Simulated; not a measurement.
Energy ranking of Al2NF3 structures

All numbers below come from DFT PBE, scalar-relativistic, plane waves, PAW. Settings: cutoff 420 eV, Γ-centred meshes spaced at most about 0.3 Å⁻¹, and about 0.25 Å⁻¹ or finer for metals (2π included), Gaussian smearing. Spin is collinear in cells that carry moments; the others ran without spin or lost their moments.

Formation energies are uncorrected and refer to the elements' standard structures at the same level (F₂, N₂ as molecules).

These are static total energies at zero pressure. The comparison covers the computed candidates alone. No dispersion correction is applied, so the spacing and binding between layers, chains or molecules are poorly described (P-3m1 at 9.2 Å³/atom, P3m1, P-3m1 at 13.1 Å³/atom), and this can change margins and order among such cells. Kohn–Sham gaps at this level usually fall short of measured ones. The zero gap of P3m1, P-3m1 at 13.1 Å³/atom, P6/mmm may come from the functional, which often closes small gaps. Another magnetic order may lie lower.

Invented guesses were relaxed alike, and ends that match in structure, energy and magnetic state were merged. ΔE counts from the first row. Coordination counts F or N atoms around Al (for each partner element, those within 1.25 times its shortest distance or 1.15 times the sum of covalent radii, where it is the nearest in units of that sum or under 1.3; the shortest distance is added where it exceeds 1.18 times the sum of covalent radii; a slash parts the counts of unlike sites). The ends were matched against large subsets of the Crystallography Open Database and the Materials Project, so a missing match doesn't prove that a structure is unreported.

| # | reached from | type and space group | atoms | Å³/atom | coordination | ΔE (meV/atom) | gap on mesh (eV) | moments | in databases |
| --- | --- | --- | --- | --- | --- | --- | --- | --- | --- |
| 1 | Li3PrBi2 type (P-3m1) | P-3m1 (No. 164) | 6 | 9.2 | Al 6 | 0 | 2.60 | none | no match |
| 2 | Tm2Ga3Cu type (P3m1) | P3m1 (No. 156) | 6 | 13.4 | Al 3/6 | 333 | 0.00 | parallel, 0.5 μB | no match |
| 3 | CsAu3S2 type (P-3m1) | P-3m1 (No. 164) | 6 | 13.1 | Al 3 | 652 | 0.00 | parallel, 0.8 μB | no match |
| 4 | LaGa3Pd2 type (P6/mmm) | P6/mmm (No. 191) | 6 | 10.5 | Al 6 from 2.1 Å | 1022 | 0.00 | parallel, 0.9 μB | no match |
| 5 | CeGa2Cu3 type (Cmmm) | Cmmm (No. 65) | 6 | 12.1 | Al 6 from 2.2 Å | 1378 | 0.00 | parallel, 1.8 μB | no match |

The lowest: Space group P-3m1 (No. 164), trigonal, a = 3.073 Å, c = 6.766 Å. Al has 3 F at 1.89 Å and 3 N at 2.13 Å; N has 6 Al at 2.13 Å and 6 F at 2.56 Å; F on a site of symmetry 3m is surrounded by 3 Al at 1.89 Å, 3 F at 2.35 Å and 3 N at 2.56 Å; around F on a site of symmetry -3m lie 6 F at 2.35 Å (long against the sum of covalent radii). Its energy over the elements is −1.904 eV/atom. It lies below the elements, which doesn't yet make it stable against other compounds or structures. An observed structure of this formula, if there is one, may be missing.

```
Al N F
1.0
     3.07264    0.00000    0.00000
    -1.53632    2.66098    0.00000
     0.00000    0.00000    6.76645
Al N F
2 1 3
Cartesian
  0.0000 1.7740 1.1844
  1.5363 0.8870 5.5821
  0.0000 0.0000 0.0000
  0.0000 1.7740 4.9210
  1.5363 0.8870 1.8455
  0.0000 0.0000 3.3832
```

The second: Space group P3m1 (No. 156), trigonal, a = 3.023 Å, c = 10.174 Å. Around Al on its first site lie 3 N at 1.85 Å and 3 F at 2.35 Å; Al on its second site has 6 F at 2.07–2.11 Å; N is surrounded by 3 Al at 1.85 Å and 1 F at 2.19 Å; F on its first site is surrounded by 3 Al at 2.11 Å and 1 F at 2.30 Å; 2 more sites not described. Counting F or N atoms around Al, the first has Al 6 and the second has Al 3/6. Cells relaxed within their symmetry can be saddle points.

```xyz
6
Lattice="3.0233 0.0000 0.0000 -1.5117 2.6183 0.0000 0.0000 0.0000 10.1744" Properties=species:S:1:pos:R:3 pbc="T T T"
Al    0.0000    1.7455    7.4311
Al    0.0000    1.7455    2.3999
N     0.0000    0.0000    6.8192
F     1.5117    0.8728    3.5829
F     1.5117    0.8728    1.2796
F     0.0000    0.0000    9.0105
```

Some candidate types were left out of the draw beforehand, so a known form may be missing.
